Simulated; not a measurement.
Method: DFT PBE, scalar-relativistic, plane waves, PAW. Cutoff 420 eV, Γ-centred meshes of about 0.25 Å⁻¹ or finer for metals and 0.3 Å⁻¹ for insulators (2π included), Gaussian smearing. These runs have no spin polarisation.

These are static total energies at zero pressure.

Two relaxed structures of CoTe2:

A.

```cif
data_structure
_symmetry_space_group_name_H-M 'P6_3/mmc'
_symmetry_Int_Tables_number 194
_cell_length_a 3.6577
_cell_length_b 3.6577
_cell_length_c 12.6226
_cell_angle_alpha 90.000
_cell_angle_beta 90.000
_cell_angle_gamma 120.000
_cell_volume 146.25
loop_
_atom_site_label
_atom_site_type_symbol
_atom_site_symmetry_multiplicity
_atom_site_Wyckoff_symbol
_atom_site_fract_x
_atom_site_fract_y
_atom_site_fract_z
_atom_site_occupancy
Co1 Co 2 d 0.66667 0.33333 0.25000 1
Te1 Te 4 f 0.33333 0.66667 0.36726 1
```

B.

```cif
data_structure
_symmetry_space_group_name_H-M 'R-3m:H'
_symmetry_Int_Tables_number 166
_cell_length_a 3.8179
_cell_length_b 3.8179
_cell_length_c 18.3494
_cell_angle_alpha 90.000
_cell_angle_beta 90.000
_cell_angle_gamma 120.000
_cell_volume 231.63
loop_
_atom_site_label
_atom_site_type_symbol
_atom_site_symmetry_multiplicity
_atom_site_Wyckoff_symbol
_atom_site_fract_x
_atom_site_fract_y
_atom_site_fract_z
_atom_site_occupancy
Co1 Co 3 a 0.00000 0.00000 0.00000 1
Te1 Te 6 c 0.66667 0.33333 0.92971 1
```

Question: Which is lower in energy, and by how much?

Answer: B is lower, by 110 meV/atom. A has the 2H molybdenite type, space group P6_3/mmc (No. 194), 24.4 Å³/atom and no gap on its mesh; B has space group R-3m (No. 166), 25.7 Å³/atom and no gap. A holds Te–Te pairs (shortest 2.96 Å); in B the shortest Te–Te distance is 3.39 Å, near bonding range too. In A, Co is surrounded by 6 Te at 2.58 Å; Te is surrounded by 3 Co at 2.58 Å and 1 Te at 2.96 Å. In B, around Co lie 6 Te at 2.55 Å; Te is surrounded by 3 Co at 2.55 Å. Both come from trial cells of a structure search, whose lowest cell (cadmium iodide type, P-3m1, 23.2 Å³/atom) lies 26 meV/atom below the lower of the two. The part of the Crystallography Open Database at hand lists CoTe2 in space group No. 58, which no cell shown has.

Weakly bound directions are ill-defined at this level, which has no dispersion term (P6_3/mmc, R-3m), and this can change margins and order among such cells. These runs have no spin–orbit coupling, which can matter for Te. Trial moments fell under 0.15 μB along the way in P6_3/mmc and R-3m; another start might hold them. Cells relaxed within their symmetry can be saddle points. Some candidate types were left out of the draw beforehand, so a known form may be missing.

Cost: 5 of the runs behind this (PBE cell relaxation; inputs of 3 to 6 atoms) needed 2.7 to 8.3 min of wall time each (median 3.8 min), on one thread of Arm Neoverse N1. Launch command: `dft run input.yaml --threads 1 --pin off --max-ram 2560MiB --backend cpu --events-out ev --progress --plain --runs-dir out`. The hosts were shared, and the program was a development build.
